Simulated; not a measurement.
PtRh:

```
Rh Pt
1.0
     0.00000    2.43486    2.43486
     2.43486    0.00000    2.43486
     2.43486    2.43486    0.00000
Rh Pt
1 1
Direct
  0.50000 0.50000 0.50000
  0.00000 0.00000 0.00000
```

The cell was built by a generator and needn't be a form met in nature.

| Property | Result |
| --- | --- |
| Program | unnamed code |
| Task | relaxation of cell and atoms |
| Functional | RPBE |
| Potentials or basis | built-in PAW |
| Cutoff | 420 eV (not typed: the program's choice for these potentials) |
| k mesh | 9 × 9 × 9 |
| Occupations | fermi-dirac, width 0.05 eV |
| Spin | no spin polarisation |

At the start: volume 14.44 Å³/atom.

Problem. How do energy, volume and symmetry change on relaxing?

Solution. It ends after 8 steps and the volume is 17.62 Å³/atom (+22.1 %); space group Fm-3m (No. 225, to 0.05 Å).

The path:
| step | energy change (eV) | largest force (eV/Å) | volume (Å³) |
| --- | --- | --- | --- |
| 1 | 0.0000 | 0.0000 | 28.87 |
| 2 | -0.8476 | 0.0000 | 33.30 |
| 3 | -0.9029 | 0.0000 | 34.60 |
| 4 | -0.9083 | 0.0000 | 35.14 |
| 5 | -0.9083 | 0.0000 | 35.20 |
| 6 | -0.9137 | 0.0000 | 35.20 |
| 7 | -0.9137 | 0.0000 | 35.24 |
| 8 | -0.9138 | 0.0000 | 35.24 |

Final structure:
```xyz
2
Lattice="0.0000 2.6021 2.6021 2.6021 0.0000 2.6021 2.6021 2.6021 0.0000" Properties=species:S:1:pos:R:3 pbc="T T T"
Rh    2.6021    2.6021    2.6021
Pt    0.0000    0.0000    0.0000
```

Caveat: the volume moved by over 15 %; the plane-wave basis is chosen anew once the cell has moved, so the energies of steps on either side of that aren't comparable; the PAW data sets come from PBE, with cores solved anew for the run's functional, which leaves a small shift of forces and pressure.

The RPBE cell relaxation behind this (2 atoms in its input) needed 7.3 s (wall time) on 2 threads of Arm Neoverse V1, with a peak memory of 0.32 GiB. The command was `dft run input.yaml --threads 2 --pin off --max-ram 5632MiB --backend cpu --events-out ev --progress --plain --runs-dir out`. The host was shared, so the time is rough. The program was a development build.
